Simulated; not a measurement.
The elements of this relaxed trial crystal are hidden behind letters.

```
lattice vectors (Å)
   3.2157    0.0000    0.0000
  -1.6078    2.7849    0.0000
   0.0000    0.0000    8.0023
fractional positions
X 0.0000 0.0000 0.9996
Z 0.3333 0.6667 0.6586
Z 0.6667 0.3333 0.3443
Q 0.3333 0.6667 0.8964
Q 0.6667 0.3333 0.5833
Q 0.0000 0.0000 0.2679
```

Level of theory: DFT PBE, scalar-relativistic, plane waves, PAW. The final run on the 6-atom cell used 420 eV, a Γ-centred 12×12×4 mesh, 0.02 eV smearing and no spin polarisation.

- Space group: P3m1 (No. 156)
- Conventional cell: a = 3.216 Å, c = 8.002 Å
- Volume per atom: 11.94 Å³
- Density: 3.27 g/cm³
- Energy over the elements: −1.341 eV/atom
- Gap on the 12×12×4 mesh of the 6-atom cell: 2.94 eV

Energies are uncorrected and count from the elements' standard states at the same level.

Q: X is a d-block element of period 4, Z is a p-block element of period 3 and Q is a p-block element of period 2. Which elements are they?

A: X = Sc, Z = Al, Q = N, so the formula is ScAl2N3. Density times volume gives a mean mass of 3.27 × 11.94/1.6605 = 23.5 u per atom, and this set has 23.5 u. Sc is surrounded by 4 N at 2.03–2.15 Å; around Al on its first site lie 4 N at 1.90–1.95 Å; N on its first site has 1 Al at 1.90 Å and 3 Sc at 2.03 Å; 3 more sites not described. Other sets within the hints have nearly the same mass, so mass alone doesn't settle it; this one was computed.

Kohn–Sham gaps at this level usually fall short of measured ones. A structure relaxed within its symmetry needn't be a true minimum. Another cell of ScAl2N3 relaxed alike, in P31m, lies 55 meV/atom lower, so this cell isn't the stable form at this level.

Wall-clock times, where recorded: PBE single point (6 atoms), 11 s; PBE cell relaxation (3 runs, 6 to 12 atoms), 72 s to 2.7 min each. They ran on one thread of Intel Xeon at 2.5 GHz (Skylake/Cascade Lake). Launch command: `dft run input.yaml --threads 1 --pin off --max-ram 2560MiB --backend cpu --events-out ev --progress --plain --runs-dir out`. The times give a sense of scale, and aren't a controlled comparison. The hosts were shared, and the program was a development build.
